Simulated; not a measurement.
**Structure relaxation of SiO**

Theory: DFT PBE, scalar-relativistic, plane waves, PAW. Cutoff 420 eV, Γ-centred k mesh, Gaussian smearing, no spin polarisation in the final step.

SiO was placed on the FeSi (B20) structure type (P2_13, No. 198), with Si in place of Fe, O in place of Si, at a guessed volume.

```
CELL_PARAMETERS angstrom
4.35847 0.00000 0.00000
0.00000 4.35847 0.00000
0.00000 0.00000 4.35847
ATOMIC_POSITIONS crystal
Si 0.13400 0.13400 0.13400
Si 0.36600 0.86600 0.63400
Si 0.63400 0.36600 0.86600
Si 0.86600 0.63400 0.36600
O 0.84450 0.84450 0.84450
O 0.65550 0.15550 0.34450
O 0.34450 0.65550 0.15550
O 0.15550 0.34450 0.65550
```

Cell and atoms relax at zero pressure; the relaxation can't lower the symmetry of the start. After a coarse first stage the cell is made exact in the group found at 0.06 Å.

The zero of energy is the elements' standard structures at the same level (O₂ as a molecule); no fitted shifts are applied.

Problem. Which crystal results?

Solution. It keeps P2_13 (No. 198), but not the shape of the type it started on. Conventional cell: a = 4.783 Å. Si has 1 O at 1.63 Å; O has 1 Si at 1.63 Å.

Space group P2_13 (No. 198). a = 4.783 Å, b = 4.783 Å, c = 4.783 Å, α = 90.00°, β = 90.00°, γ = 90.00°
| atom | site | symmetry | x | y | z |
| --- | --- | --- | --- | --- | --- |
| Si | 4a | .3. | 0.0305 | 0.0305 | 0.0305 |
| O | 4a | .3. | 0.8333 | 0.8333 | 0.8333 |

Problem. What are its volume, energy, density and gap?

Solution. The volume per atom is 13.68 Å³ and the density is 2.68 g/cm³. The energy over the elements is -0.861 eV/atom. The gap on the 6×6×6 mesh is 2.03 eV.

The final run used a 6×6×6 mesh on its 8-atom cell and 0.02 eV smearing. A later test with randomly moved atoms lowered the energy by 692 meV/atom on a coarse mesh, so it isn't stable against such moves and is likely a saddle point held by symmetry.

Cost: 6 runs of about 4.1 core-minutes in all, on Intel Xeon 6975P-C (Granite Rapids) (shared hosts).